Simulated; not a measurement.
## Energy ranking of Si2P structures

Level of theory: DFT PBE, scalar-relativistic, plane waves, PAW. All cells share a 420 eV cutoff and Γ-centred k meshes spaced at most about 0.3 Å⁻¹ (about 0.25 or finer for metals, 2π included). No spin polarisation.

The zero of energy is the elements' standard structures at the same level; no fitted shifts are applied. The references include black phosphorus.

These are static total energies at zero pressure. The comparison covers the computed candidates alone. The k mesh leaves some 4 meV/atom of noise in the energy of each metallic cell. Weakly bound directions are ill-defined at this level, which has no dispersion term (P-3m1 at 22.4 Å³/atom, R-3m, P4/nmm), and this can change margins and order among such cells. Kohn–Sham gaps at this level usually fall short of measured ones. In P-3m1 at 15.7 Å³/atom, I4/mmm at 14.5 Å³/atom, P-6m2, P4/mmm, I4/mmm at 16.4 Å³/atom and others an odd number of electrons in the primitive cell allows no gap without spin; a larger cell or a magnetic state could open one. The reference form of P is held partly by dispersion forces, which this level lacks.

Invented guesses were relaxed alike, and ends that match in structure were merged. ΔE counts from the first row. Coordination counts P atoms around Si (those within 1.25 times the shortest such distance or 1.15 times the sum of covalent radii; a plus sign parts nearer from farther groups; the shortest distance is added where it is long for a bond; a slash parts the counts of unlike sites). The ends were matched against large subsets of the Crystallography Open Database and the Materials Project, so a missing match doesn't prove that a structure is unreported.

| # | reached from | type and space group | atoms | Å³/atom | coordination | ΔE (meV/atom) | gap on mesh (eV) | in databases |
| --- | --- | --- | --- | --- | --- | --- | --- | --- |
| 1 | a cell proposed by chemical analogy | P-3m1 (No. 164) | 6 | 22.4 | Si 3/4 from 4.0 Å | 0 | 0.67 | no match |
| 2 | a cell proposed by chemical analogy | R-3m (No. 166) | 6 | 22.9 | Si 3/3+3 from 3.9 Å | 1 | 0.79 | no match |
| 3 | TeSe2 type (C2), changed on relaxing | anti-cadmium iodide, P-3m1 (No. 164) | 3 | 15.7 | Si 3 | 243 | 0.00 | no match |
| 4 | 4-, 6-connected net, elements by coordination | I4_1/amd (No. 141) | 6 | 16.3 | Si 2 | 323 | 0.00 | no match |
| 5 | Fe2As type (P4/nmm) | P4/nmm (No. 129) | 6 | 16.5 | Si 4 from 3.5 Å/5 | 393 | 0.00 | no match |
| 6 | Ge2W type (I4/mmm) | I4/mmm (No. 139) | 3 | 14.5 | Si 4+1 from 2.6 Å | 533 | 0.00 | no match |
| 7 | Sc2Al type (P6_3/mmc) | Ni2In, P6_3/mmc (No. 194) | 6 | 14.6 | Si 5/6 from 2.9 Å | 560 | 0.00 | no match |
| 8 | In2Bi type (P-6m2) | P-6m2 (No. 187) | 3 | 14.6 | Si 3 from 2.6 Å/6 from 2.9 Å | 568 | 0.00 | no match |
| 9 | random cell | P4/mmm (No. 123) | 3 | 16.5 | Si 4 | 580 | 0.00 | no match |
| 10 | Ag2Te type (I4/mmm) | I4/mmm (No. 139) | 3 | 16.4 | Si 4 | 638 | 0.00 | no match |
| 11 | PRh2 type (Fm-3m) | anti-fluorite, Fm-3m (No. 225) | 3 | 16.2 | Si 4 | 642 | 0.00 | no match |

The first two are tied within the noise. The first: Space group P-3m1 (No. 164), trigonal, a = 3.641 Å, c = 11.713 Å. Si on its first site has 3 P at 2.32 Å and 1 Si at 2.37 Å; around Si on its second site lie 4 Si at 2.29–2.37 Å; around P lie 3 Si at 2.32 Å. Its energy over the elements is −0.059 eV/atom. Whether it is stable depends on the other phases of the system, which aren't compared here. An observed structure of this formula, if there is one, may be missing.

```xyz
6
Lattice="3.6406 0.0000 0.0000 -1.8203 3.1528 0.0000 0.0000 0.0000 11.7126" Properties=species:S:1:pos:R:3 pbc="T T T"
Si    0.0000    2.1019    2.8148
Si    1.8203    1.0509    8.8978
Si    0.0000    2.1019    0.4485
Si    1.8203    1.0509   11.2642
P     1.8203    1.0509    3.7949
P     0.0000    2.1019    7.9177
```

The second: Space group R-3m (No. 166), trigonal, a = 3.654 Å, c = 35.661 Å. Si on its first site has 3 P at 2.32 Å and 1 Si at 2.35 Å; Si on its second site is surrounded by 4 Si at 2.29–2.35 Å; P is surrounded by 3 Si at 2.32 Å. Counting P atoms around Si, the first has Si 3/4 from 4.0 Å and the second has Si 3/3+3 from 3.9 Å. The first and the second both hold Si–Si nets. Cells relaxed within their symmetry can be saddle points.

```cif
data_structure
_symmetry_space_group_name_H-M 'R-3m:H'
_symmetry_Int_Tables_number 166
_cell_length_a 3.6536
_cell_length_b 3.6536
_cell_length_c 35.6610
_cell_angle_alpha 90.000
_cell_angle_beta 90.000
_cell_angle_gamma 120.000
_cell_volume 412.25
loop_
_atom_site_label
_atom_site_type_symbol
_atom_site_symmetry_multiplicity
_atom_site_Wyckoff_symbol
_atom_site_fract_x
_atom_site_fract_y
_atom_site_fract_z
_atom_site_occupancy
Si1 Si 6 c 0.66667 0.33333 0.92163 1
Si2 Si 6 c 0.66667 0.33333 0.67910 1
P1 P 6 c 0.00000 0.00000 0.89445 1
```
